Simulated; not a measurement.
These are results of DFT PBE, scalar-relativistic, plane waves, PAW, not measurements. All cells share a 420 eV cutoff and Γ-centred k meshes spaced at most about 0.3 Å⁻¹ (about 0.25 or finer for metals, 2π included). Cells run with spin keep no moment; the others have no spin polarisation.

These are static total energies at zero pressure.

Task: Which of these relaxed structures of TiAl3 is the lowest in energy?
A.

```
CELL_PARAMETERS angstrom
2.79478 0.00000 0.00000
0.00000 2.79478 0.00000
0.00000 0.00000 9.33932
ATOMIC_POSITIONS crystal
Ti 0.00000 0.00000 0.50000
Al 0.50000 0.50000 0.71515
Al 0.50000 0.50000 0.28485
Al 0.50000 0.50000 0.00000
```

B.

```
CELL_PARAMETERS angstrom
2.99911 0.00000 0.00000
0.00000 3.94145 0.00000
0.00000 0.00000 5.53061
ATOMIC_POSITIONS crystal
Ti 0.00000 0.00000 0.00000
Al 0.00000 0.00000 0.50000
Al 0.50000 0.50000 0.75664
Al 0.50000 0.50000 0.24336
```

C.

```
CELL_PARAMETERS angstrom
3.94052 0.00000 0.00000
0.00000 3.94052 0.00000
0.00000 0.00000 6.38663
ATOMIC_POSITIONS crystal
Ti 0.50000 0.50000 0.99103
Al 0.50000 0.00000 0.27285
Al 0.00000 0.50000 0.27285
Al 0.50000 0.50000 0.56197
```

Result: B. The next of these, A, lies 194 meV/atom higher. Forms: B Pmmm; A P4/mmm; C P4mm. Counting all near atoms (those within 1.25 times the shortest distance at each site; a slash parts the counts of unlike sites): B has Ti 12, Al 12; A has Ti 12, Al 6/9; C has Ti 5, Al 5/8. All come from invented guesses. The lowest form computed isn't among them: it has Ti and Al ordered on fcc sites, space group I4/mmm (No. 139), 15.8 Å³/atom and lies 151 meV/atom below the best shown.

Cells relaxed within their symmetry can be saddle points. Some candidate types were left out of the draw beforehand, so a known form may be missing.
